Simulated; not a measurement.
This log comes from an electronic-structure code, run on InSe as a GaSe-type monolayer. It starts from the PBE minimum.

Structure:
```xyz
4
Lattice="4.0853 0.0000 0.0000 -2.0426 3.5380 0.0000 0.0000 0.0000 33.7652" Properties=species:S:1:pos:R:3 pbc="T T F"
In    0.0000    2.3586   12.4124
In    0.0000    2.3586    9.5876
Se    2.0426    1.1793   13.6865
Se    2.0426    1.1793    8.3135
```
Two periodic directions, a and b.

Main lines of the log:
```
Functional definition: r2SCAN
Crystal: 4 atoms, lattice volume = 488.031 Å³
Basis set: ecut = 500 eV, 12489 PW (Γ)
Bands: 35, of which v1, the nominal top of the filled ones, is band 29 counted from 1 (28 counted from 0)
Symmetry: 12 space group operations
Space group: P-6m2 (ITA 187)
k-points: 7 of 36 (time reversal used)
preconditioner: auto → Resta (q_TF=auto, 1.913 Å⁻¹)  ε∞=1.5  [insulator: Δε(μ)=1.789 eV  σ=0.020 eV  ℏωp=10.4 eV]
SCF 1 converged in 7 iterations: F = -22182.536758 eV  dr2 = 2.87e-8
relax step 1: F+E_penalty+E_count = -22182.53675777 eV  max|allowed force component| = 2.495e-1 eV/Å  Δτ_max = 0.0000 Å  P = -1.432 N/m  Ω = 488.031 Å³
SCF 2 converged in 7 iterations: F = -22182.507601 eV  dr2 = 4.09e-8
relax step 2: F+E_penalty+E_count = -22182.50760051 eV  max|allowed force component| = 4.470e-1 eV/Å  Δτ_max = 0.1388 Å  P = +0.857 N/m  Ω = 480.300 Å³  (rejected)
SCF 3 converged in 10 iterations: F = -22182.556509 eV  dr2 = 2.08e-12
relax step 3: F+E_penalty+E_count = -22182.55650938 eV  max|allowed force component| = 4.565e-3 eV/Å  Δτ_max = 0.0326 Å  P = -0.289 N/m  Ω = 480.169 Å³
SCF 4 converged in 6 iterations: F = -22182.557458 eV  dr2 = 9.66e-9
relax step 4: F+E_penalty+E_count = -22182.55745776 eV  max|allowed force component| = 8.761e-3 eV/Å  Δτ_max = 0.0035 Å  P = -0.021 N/m  Ω = 477.084 Å³
SCF 5 converged in 6 iterations: F = -22182.557507 eV  dr2 = 7.91e-10
relax step 5: F+E_penalty+E_count = -22182.55750694 eV  max|allowed force component| = 5.271e-4 eV/Å  Δτ_max = 0.0032 Å  P = -0.003 N/m  Ω = 476.611 Å³
SCF 6 converged in 5 iterations: F = -22182.557344 eV  dr2 = 1.09e-11
relax step 6: F+E_penalty+E_count = -22182.55734362 eV  max|allowed force component| = 5.294e-4 eV/Å  Δτ_max = 0.0000 Å  P = -0.005 N/m  Ω = 476.611 Å³  (SCF on a basis re-selected at this cell)
WARN: The output density's exchange-correlation potential varies sharply where the density is thin. Do not read a vacuum level from v_tot or v_xc, or from such a field of the output density. […]
SCF converged after 5 iterations
Free energy (F): -22182.557344 eV
Fermi energy:    -5.225650 eV
--- Forces (eV/Å), atoms counted from 1 ---
  atom   1  In      0.00000      0.00000    -0.00011
  atom   2  In      0.00000      0.00000      0.00011
  atom   3  Se      0.00000      0.00000      0.00053
  atom   4  Se      0.00000      0.00000    -0.00053
--- 2D stress c σ (N/m, compression-positive) ---
       -0.005058       0.000000       0.000000
        0.000000      -0.005058       0.000000
        0.000000       0.000000       0.000000
  P = ½ c Tr σ = -0.0051 N/m
--- Relaxed structure (5 steps of the walk, 4 accepted, 1 SCFs on fresh bases) ---
  F+E_penalty+E_count = -22182.55734362 eV   max|allowed force component| = 5.294e-4 eV/Å
  cell:  # Å, volume = 476.6114 Å³
    - [4.037220, 0.000000, 0.000000]
    - [-2.018610, 3.496335, 0.000000]
    - [0.000000, 0.000000, 33.765176]
  atoms:
    - { symbol: In, position: [0.333333, 0.666667, 0.367185] }
    - { symbol: In, position: [0.333333, 0.666667, 0.284374] }
    - { symbol: Se, position: [0.666667, 0.333333, 0.404574] }
    - { symbol: Se, position: [0.666667, 0.333333, 0.246985] }
```

Question: Which of these blocks stood in the input: relax, gw, phonons, dielectric, magnetization (spin_orbit)?

Answer: relax. The relax steps with a changing cell volume need the relax block with cell.

Question: Which k mesh was typed?

Answer: 6×6×1, Γ-centred.

Question: How were the bands filled?

Answer: With smearing of width σ = 0.02 eV (Fermi-Dirac in this run).

It took 39 s on 1 × NVIDIA H100 80GB HBM3 with 2 threads of AMD EPYC 7R13 Processor (Zen 3) (shared host), load about 4.6 per core; peak host memory 1.9 GiB.

No spin polarisation and no zero-point or thermal motion; the cell was built from a prototype and may be hypothetical.
